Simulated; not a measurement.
Input

```yaml
crystal:
  lattice:
    - [0.0, 2.7016643793, 2.7016643793]
    - [2.7016643793, 0.0, 2.7016643793]
    - [2.7016643793, 2.7016643793, 0.0]
  atoms:
    - { symbol: Si, position: [0.5, 0.5, 0.5] }
    - { symbol: Si, position: [0.75, 0.75, 0.75] }
hamiltonian:
  xc: lda
  pseudopotentials:
    kind: paw
    paw:
      Si: "pseudopotentials/Si.paw"
basis:
  ecutwfc: 500
  fft_grid_basis: typed
kpoints:
  mp_grid: { grid: [10, 10, 10], shift: [0, 0, 0] }
magnetization:
  spin_polarized: false
scf:
  occupations: { method: fermi_dirac, width: 0.05 }
  lower_state_search: "off"
output:
  stress: true
```

and its output:

```
Warning: the record states the generating functional pbe (its physics header spells it `PBE`), which answers neither for hamiltonian.xc's functional nor for the lda family's — results may be inconsistent (PPs are generated against a specific XC)
Engine: dft, aarch64-unknown-linux-gnu
Pseudopotentials: kind: paw
Pseudopotential: Si, paw, valence charge 4, recommended cutoff 420 eV (normal) 
Functional definition: SPW92
  exchange = slater_x
  correlation = pw_c
Crystal: 2 atoms, lattice volume = 39.439 Å³
Basis set: ecut = 500 eV, 965 PW (Γ)
Bands: 8, of which v1, the nominal top of the filled ones, is band 4 counted from 1 (3 counted from 0)
Symmetry: 48 space group operations
Space group: Fd-3m (ITA 227), of the structure as read, at distance tolerance 3.4e-5 Å
k-points: 47 of 1000
Non-local potential: Si, projectors of the file, l = 0: 2, l = 1: 2, l = 2: 2
PAW form: soft (Blöchl's): semilocal exchange-correlation on the pseudo side does not see the compensation charge
PAW frozen core: Si, regenerated for the run's functional, and the local potential with it (the file was generated under x = pbe(κ = 0.804, μ = 0.2195149727645171), c = pbe(β = 0.06672455060314922))
PAW one-centre angular grid: Si, 110 points (default); XC on 64 Gauss nodes
Initial density: superposition of atomic densities (neutral atoms: chi_scale 0, normalization atom), corrected by the library's trained network
Initial wavefunctions: pseudopotential atomic-orbital guess
Functional: x = slater, c = lda
SCF iter   1: F=—  HF=-1217.297468 eV  |F-HF|=—  |Δ(HF+E_count)|=         —  Δρ=4.22e-3  dr2=4.13e-3  ethr=1.77e-3  ⟨swp⟩=6.0  Hψ=3359  notcnv=0
SCF iter   2: F=—  HF=-1217.296861 eV  |F-HF|=—  |Δ(HF+E_count)|=   6.07e-4  Δρ=1.95e-3  dr2=8.67e-4  ethr=5.16e-5  ⟨swp⟩=1.6  Hψ=813  notcnv=0
SCF iter   3: F=—  HF=-1217.296694 eV  |F-HF|=—  |Δ(HF+E_count)|=   1.68e-4  Δρ=8.68e-5  dr2=2.58e-6  ethr=1.08e-5  ⟨swp⟩=1.3  Hψ=428  notcnv=0
SCF iter   4: F=—  HF=-1217.296695 eV  |F-HF|=—  |Δ(HF+E_count)|=   1.36e-6  Δρ=2.46e-5  dr2=2.63e-7  ethr=3.23e-8  ⟨swp⟩=2.1  Hψ=563  notcnv=0
iter 5 did not close the SCF: its close was put off for the readings that it lacked (scf_convergence_deferred on its scf_iter line)
SCF iter   5: F=-1217.296695 eV  HF=-1217.296695 eV  |F-HF|=7.55e-9  |Δ(HF+E_count)|=   9.25e-8  Δρ=7.22e-6  dr2=1.64e-8  ethr=3.29e-9  ⟨swp⟩=2.0  Hψ=569  notcnv=0
SCF iter   6: F=-1217.296695 eV  HF=-1217.296695 eV  |F-HF|=0.00e0  |Δ(HF+E_count)|=   5.15e-9  Δρ=1.74e-7  dr2=5.25e-12  ethr=2.05e-10  ⟨swp⟩=2.0  Hψ=1300  notcnv=0
SCF 1 converged in 6 iterations: F = -1217.296695 eV  dr2 = 5.25e-12
SCF converged after 6 iterations
Free energy (F): -1217.296695 eV
Harris-Foulkes:  -1217.296695 eV  (|F-HF|=0.00e0)
Internal energy: -1217.296632 eV  (E = F + TS)
E sigma→0 (E₀):  -1217.296663 eV
Entropy (-TS):   -0.000063 eV (-0.031 meV/atom)
Fermi energy:    6.422769 eV
--- Per-component energies (eV) ---
  E_band       = 8.748352
  E_kinetic    = 81.447370
  E_local      = -55.966315  (includes V_loc(G=0)·N_el)
  E_nonlocal   = 54.256418
  E_hartree    = 14.697261
  E_xc         = -109.848269
  E_vxc        = -94.559737  (∫ρ·V_xc dr)
  E_paw        = -972.362297  (= ΣΔE_a)
  E_vpaw       = -5.823913  (= ΣTr[D̂ρ^β])
  E_aug_tail   = 0.000008  (compensation charges beyond the density's cutoff)
  E_ewald      = -229.689469
  E_core_change = 0.168661  (= ΣΔE_core)
  E_smearing   = -0.000063  (= −TS)
  E_closure    = 0.000000  (closes the sum)
  Σ components = -1217.296695   (vs F -1217.296695, Δ=0.00e0)
--- Stress (GPa, compression-positive) ---
       -0.075691      -0.000000      -0.000000
       -0.000000      -0.075691       0.000000
        0.000000       0.000000      -0.075691
  P = ⅓ Tr σ = -0.0757 GPa (-0.757 kbar)
```

Command:

```sh
dft run input.yaml --threads 2 --pin off --max-ram 5120MiB --backend cpu --events-out ev --progress --plain --runs-dir out
```

On 2 threads of Arm Neoverse V1 (shared host) this took about 0.74 s of wall time and 1.3 s of CPU time, with 0.28 GiB at the peak.
